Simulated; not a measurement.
A crystal relaxed with r2SCAN in a PAW code has space group P-4m2 (No. 115) and a = 3.258 Å, c = 9.301 Å.

```csv
atom,site,x,y,z
Ga,2e,0.0000,0.0000,0.7645
Xx,2g,0.0000,0.5000,0.8824
Ga,1b,0.5000,0.5000,0.0000
Xx,2g,0.0000,0.5000,0.3520
In,1c,0.5000,0.5000,0.5000
```

The r2SCAN gap is direct at Γ: 1.24 eV. HSE06 gives a direct gap of 2.03 eV at Γ. With PBE the gap is 0.89 eV and direct, at Γ. Meshes: r2SCAN 8×8×4, HSE06 4×4×2, PBE 8×8×4. r2SCAN's ε∞ is 6.2 along all three axes, to this precision.

Problem. Which element is Xx?
A. P
B. As
C. Bi
D. N

Solution. D. Xx is N: InGa3N4, ordered on the zincblende lattice (P-4m2) with 8 atoms a cell. Around Ga lie 4 N at 1.96 Å; around N lie 4 Ga at 1.96 Å; around N lie 2 Ga at 1.96 Å and 2 In at 2.13 Å; around In lie 4 N at 2.13 Å.

No spin polarisation and no zero-point or thermal motion; the cell was built from a prototype and may be hypothetical.

Spin-orbit coupling is left out, which matters wherever the heavy atoms make up the band edges.

The meshes of the hybrids are coarse, so their gaps aren't converged to the digits shown.

Cost: 7 timed runs behind this (inputs of 8 atoms) took 10 s to 2.4 min of wall time each (median 54 s), on 4 threads of Arm Neoverse V1. Of these: PBE band structure, 10 s; r2SCAN relaxation, 57 s. Each time covers all that its run computed. The hosts were shared, so the times are rough. The program was a development build.
